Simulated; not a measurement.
Method: DFT PBE, scalar-relativistic, plane waves, PAW. All cells share a 420 eV cutoff and Γ-centred k meshes spaced at most about 0.3 Å⁻¹ (2π included). No spin polarisation.

These are static total energies at zero pressure.

Two relaxed structures of CdSb2O4:

A.

Space group Pbam (No. 55). a = 7.165 Å, b = 10.050 Å, c = 3.394 Å, α = 90.00°, β = 90.00°, γ = 90.00°
```json
{"atom": "Cd", "site": "2a", "symmetry": "..2/m", "x": "0.5000", "y": "0.5000", "z": "0.0000"}
{"atom": "Sb", "site": "4h", "symmetry": "..m", "x": "0.1127", "y": "0.7060", "z": "0.5000"}
{"atom": "O", "site": "4g", "symmetry": "..m", "x": "0.6960", "y": "0.6901", "z": "0.0000"}
{"atom": "O", "site": "4h", "symmetry": "..m", "x": "0.6013", "y": "0.3609", "z": "0.5000"}
```

B.

Space group C2/m (No. 12). a = 11.195 Å, b = 3.415 Å, c = 6.825 Å, α = 90.00°, β = 113.26°, γ = 90.00°
```tsv
atom	site	symmetry	x	y	z
Cd	2c	2/m	0.0000	0.0000	0.5000
Sb	4i	m	0.7833	0.0000	0.7642
O	4i	m	0.8121	0.0000	0.1819
O	4i	m	0.8624	0.5000	0.5277
```

Question: Which form is favoured at zero pressure, and by what margin per atom?

Answer: They are level within the accuracy (2 meV/atom apart, with A the lower in these runs). A has space group Pbam (No. 55), 17.5 Å³/atom and a gap of 2.33 eV on its mesh; B has space group C2/m (No. 12), 17.1 Å³/atom and a gap of 2.10 eV. Counting O atoms around Cd and Sb (those within 1.25 times the shortest such distance or 1.15 times the sum of covalent radii), A has Cd 6, Sb 4 and B has Cd 6, Sb 3. In A, Cd has 6 O at 2.32–2.37 Å; Sb is surrounded by 4 O at 2.08–2.18 Å; O on its first site has 2 Sb at 2.08 Å and 1 Cd at 2.37 Å; 1 more site not described. In B, around Cd lie 6 O at 2.35–2.36 Å; Sb has 3 O at 2.02–2.12 Å; O on its first site has 2 Sb at 2.12 Å and 1 Cd at 2.35 Å; 1 more site not described. Both come from invented guesses.

No dispersion correction is applied, so the spacing and binding between layers, chains or molecules are poorly described (C2/m), and this can change margins and order among such cells. Spin–orbit coupling, which can matter for Sb, is left out. Kohn–Sham gaps at this level usually fall short of measured ones. The missing spin–orbit coupling can work the other way here. Cells relaxed within their symmetry can be saddle points.
